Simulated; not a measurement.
Input, command and steps of a relaxation.

```yaml
crystal:
  lattice:
    - [2.5569105877, -1.8684548919, 0.0]
    - [2.5569105877, 1.8684548919, 0.0]
    - [-0.928091341, 0.0, 5.5223525649]
  atoms:
    - { symbol: Al, position: [0.0, 0.5, 0.0] }
    - { symbol: Al, position: [0.5, 0.0, 0.5] }
    - { symbol: Rh, position: [0.5816, 0.4184, 0.25] }
    - { symbol: Rh, position: [0.4184, 0.5816, 0.75] }
basis:
  ecutwfc: 420
kpoints:
  mp_grid: { grid: [6, 6, 4] }
hamiltonian:
  xc: pbe
scf:
  occupations: { method: gaussian, width: 0.1 }
  lower_state_search: "off"
output:
  forces: true
  stress: true
  eigenvalues: true
relax:
  adjacent_minimum: "off"
  f_tol: 0.04
  max_steps: 70
  cell: { stress_tol: 0.4 }
```

```bash
dft run input.yaml --threads 1 --pin off --max-ram 2560MiB --backend cpu --events-out ev --progress --plain --runs-dir out
```

Method: DFT PBE, scalar-relativistic, plane waves, PAW.

Of 18 frames 10 are shown, positions in Å and forces in eV/Å; the SCF threshold varies from step to step. Steps run on the plane waves of an earlier cell, with a Pulay correction in the pressure. The basis is chosen afresh for the last frame, the zero of the energies, and at times for earlier ones too; energy and pressure step there, also at an unchanged geometry. Here that happened at step 15 (-84 meV/atom, 7.3 GPa); the frames before carry an error of that size. The mark taken_back stands on steps that the optimiser undid.

```xyz
4
Lattice="2.5569 -1.8685 0.0000 2.5569 1.8685 0.0000 -0.9281 0.0000 5.5224" Properties=species:S:1:pos:R:3:forces:R:3 pbc="T T T" step=1 free_energy_over_end_meV_per_atom=1661.13 pressure_GPa=67.03
Al    1.2785    0.9342    0.0000    0.0000    0.0000    0.0000
Al    0.8144   -0.9342    2.7612    0.0000    0.0000    0.0000
Rh    2.3249   -0.3049    1.3806    0.0000   -2.1387    0.0000
Rh    1.8608    0.3049    4.1418    0.0000    2.1387    0.0000
4
Lattice="2.7298 -1.9196 -0.0644 2.7298 1.9196 -0.0644 -1.1300 0.0000 5.9676" Properties=species:S:1:pos:R:3:forces:R:3 pbc="T T T" step=3 free_energy_over_end_meV_per_atom=904.74 pressure_GPa=14.81
Al    1.3649    0.9598   -0.0322    0.0000    0.0000    0.0000
Al    0.7999   -0.9598    2.9516    0.0000    0.0000    0.0000
Rh    2.4473   -0.4244    1.4275    0.0000   -0.9167    0.0000
Rh    1.8824    0.4244    4.4113    0.0000    0.9167    0.0000
4
Lattice="2.7247 -1.9053 -0.3005 2.7247 1.9053 -0.3005 -1.6379 0.0000 6.0206" Properties=species:S:1:pos:R:3:forces:R:3 pbc="T T T" step=5 free_energy_over_end_meV_per_atom=636.10 pressure_GPa=2.74
Al    1.3623    0.9526   -0.1502    0.0000    0.0000    0.0000
Al    0.5434   -0.9526    2.8601    0.0000    0.0000    0.0000
Rh    2.3152   -0.7854    1.2047    0.0000   -0.7202    0.0000
Rh    1.4962    0.7854    4.2150    0.0000    0.7202    0.0000
4
Lattice="2.5422 -1.9649 -0.4479 2.5422 1.9649 -0.4479 -1.8900 0.0000 6.3035" Properties=species:S:1:pos:R:3:forces:R:3 pbc="T T T" step=7 free_energy_over_end_meV_per_atom=449.20 pressure_GPa=-4.17
Al    1.2711    0.9824   -0.2239    0.0000    0.0000    0.0000
Al    0.3261   -0.9824    2.9278    0.0000    0.0000    0.0000
Rh    2.0697   -0.9689    1.1280    0.0000   -0.0889    0.0000
Rh    1.1247    0.9689    4.2797    0.0000    0.0889    0.0000
4
Lattice="2.3122 -2.0189 -0.5270 2.3122 2.0189 -0.5270 -1.9773 0.0000 6.5018" Properties=species:S:1:pos:R:3:forces:R:3 pbc="T T T" step=9 free_energy_over_end_meV_per_atom=273.55 pressure_GPa=-4.19
Al    1.1561    1.0094   -0.2635    0.0000    0.0000    0.0000
Al    0.1674   -1.0094    2.9874    0.0000    0.0000    0.0000
Rh    1.8178   -1.0304    1.0985    0.0000    0.1677    0.0000
Rh    0.8292    1.0304    4.3494    0.0000   -0.1677    0.0000
4
Lattice="2.1929 -2.0464 -0.5555 2.1929 2.0464 -0.5555 -1.9957 0.0000 6.5744" Properties=species:S:1:pos:R:3:forces:R:3 pbc="T T T" step=10 free_energy_over_end_meV_per_atom=191.43 pressure_GPa=-1.85
Al    1.0964    1.0232   -0.2777    0.0000    0.0000    0.0000
Al    0.0986   -1.0232    3.0095    0.0000    0.0000    0.0000
Rh    1.6939   -1.0395    1.0881    0.0000    0.1319    0.0000
Rh    0.6961    1.0395    4.3753    0.0000   -0.1319    0.0000
4
Lattice="1.9528 -2.1380 -0.6059 1.9528 2.1380 -0.6059 -2.0173 0.0000 6.5848" Properties=species:S:1:pos:R:3:forces:R:3 pbc="T T T" step=12 free_energy_over_end_meV_per_atom=159.79 pressure_GPa=14.39 taken_back
Al    0.9764    1.0690   -0.3029    0.0000    0.0000    0.0000
Al   -0.0323   -1.0690    2.9895    0.0000    0.0000    0.0000
Rh    1.4485   -1.0628    1.0403    0.0000   -0.0452    0.0000
Rh    0.4398    1.0628    4.3327    0.0000    0.0452    0.0000
4
Lattice="2.0206 -2.1202 -0.5905 2.0206 2.1202 -0.5905 -2.0087 0.0000 6.7085" Properties=species:S:1:pos:R:3:forces:R:3 pbc="T T T" step=14 free_energy_over_end_meV_per_atom=118.30 pressure_GPa=0.03
Al    1.0103    1.0601   -0.2952    0.0000    0.0000    0.0000
Al    0.0060   -1.0601    3.0590    0.0000    0.0000    0.0000
Rh    1.5184   -1.0601    1.0867    0.0000   -0.0004    0.0000
Rh    0.5141    1.0601    4.4409    0.0000    0.0004    0.0000
4
Lattice="2.0158 -2.1259 -0.6330 2.0158 2.1259 -0.6330 -2.0989 0.0000 6.8921" Properties=species:S:1:pos:R:3:forces:R:3 pbc="T T T" step=16 free_energy_over_end_meV_per_atom=5.43 pressure_GPa=2.71
Al    1.0079    1.0629   -0.3165    0.0000    0.0000    0.0000
Al   -0.0415   -1.0629    3.1295    0.0000    0.0000    0.0000
Rh    1.4911   -1.0630    1.0900    0.0000    0.0001    0.0000
Rh    0.4416    1.0630    4.5360    0.0000   -0.0001    0.0000
4
Lattice="2.0199 -2.1240 -0.6626 2.0199 2.1240 -0.6626 -2.1643 0.0000 7.0211" Properties=species:S:1:pos:R:3:forces:R:3 pbc="T T T" step=18 free_energy_over_end_meV_per_atom=0.00 pressure_GPa=-0.13
Al    1.0100    1.0620   -0.3313    0.0000    0.0000    0.0000
Al   -0.0722   -1.0620    3.1793    0.0000    0.0000    0.0000
Rh    1.4789   -1.0620    1.0927    0.0000    0.0000    0.0000
Rh    0.3967    1.0620    4.6032    0.0000    0.0000    0.0000
```

The start puts this composition into another compound's structure type, which needn't suit it. At the end the space group is Pm-3m (tolerance 0.05 Å).

Time: 38 s on 1 thread of Intel(R) Xeon(R) Platinum 8488C (Sapphire Rapids), on a shared host, peak memory 0.39 GiB.

The k mesh is coarse.